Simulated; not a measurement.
## Relaxing RbTe₃

Theory: DFT PBE, scalar-relativistic, plane waves, PAW. Cutoff 420 eV, Γ-centred k mesh, Gaussian smearing, no spin polarisation in the final step.

RbTe₃ was placed on the Ni3Sn (D0_19) structure type (P6_3/mmc, No. 194), with Rb in place of Sn, Te in place of Ni, at a guessed volume.

```
CELL_PARAMETERS angstrom
7.41560 0.00000 0.00000
-3.70780 6.42210 0.00000
0.00000 0.00000 5.95216
ATOMIC_POSITIONS crystal
Rb 0.33333 0.66667 0.25000
Rb 0.66667 0.33333 0.75000
Te 0.83300 0.66600 0.25000
Te 0.16700 0.83300 0.75000
Te 0.33400 0.16700 0.25000
Te 0.16700 0.33400 0.75000
Te 0.83300 0.16700 0.25000
Te 0.66600 0.83300 0.75000
```

Steps on the 6×6×6 mesh (8 atoms). 12 of 19 steps are shown, and the free energy counts from the last. Trial steps that were taken back and renewals of the plane-wave basis can be among the rows.

| step | ΔF (meV/atom) | V (Å³/atom) | P (GPa) | largest force component (eV/Å) |
| --- | --- | --- | --- | --- |
| 1 | 85.6 | 35.43 | -2.03 | 0.044 |
| 3 | 39.6 | 31.42 | 1.66 | 0.183 |
| 4 | 28.8 | 32.15 | 0.93 | 0.116 |
| 6 | 19.1 | 34.40 | 1.38 | 0.201 |
| 8 | 6.1 | 35.79 | 0.27 | 0.019 |
| 9 | 4.8 | 36.79 | -0.11 | 0.063 |
| 11 | 2.5 | 39.33 | 0.25 | 0.057 |
| 12 | 2.0 | 40.45 | 0.37 | 0.132 |
| 14 | 1.1 | 42.33 | -0.03 | 0.028 |
| 16 | 0.9 | 41.74 | 0.02 | 0.008 |
| 17 | 0.0 | 41.74 | 0.04 | 0.008 |
| 19 | 0.0 | 41.81 | 0.00 | 0.000 |

A final relaxation ran on a 6×6×6 mesh. The relaxed crystal, P6_3/mmc (No. 194):

Space group P6_3/mmc (No. 194). a = 7.632 Å, b = 7.632 Å, c = 6.631 Å, α = 90.00°, β = 90.00°, γ = 120.00°
```json
{"atom": "Rb", "site": "2c", "symmetry": "-6m2", "x": "0.3333", "y": "0.6667", "z": "0.2500"}
{"atom": "Te", "site": "6h", "symmetry": "mm2", "x": "0.7956", "y": "0.5912", "z": "0.2500"}
```

| Property | Result |
| --- | --- |
| Volume per atom | 41.81 Å³ |
| Density | 4.65 g/cm³ |
| Energy over the elements | -0.13 eV/atom |
| Gap on the 6×6×6 mesh | 0 eV (a metal) |

Energies over the elements count from the elements' standard structures at the same level, with no empirical corrections.

The final run used a 6×6×6 mesh on its 8-atom cell and 0.10 eV smearing. The k mesh leaves about 4 meV/atom of noise in metals. Spin–orbit coupling is left out.

A structure relaxed within its symmetry needn't be a true minimum.

Cost: 3 runs of about 17 core-minutes in all, on Intel Xeon Platinum 8259CL (Skylake/Cascade Lake) (shared hosts).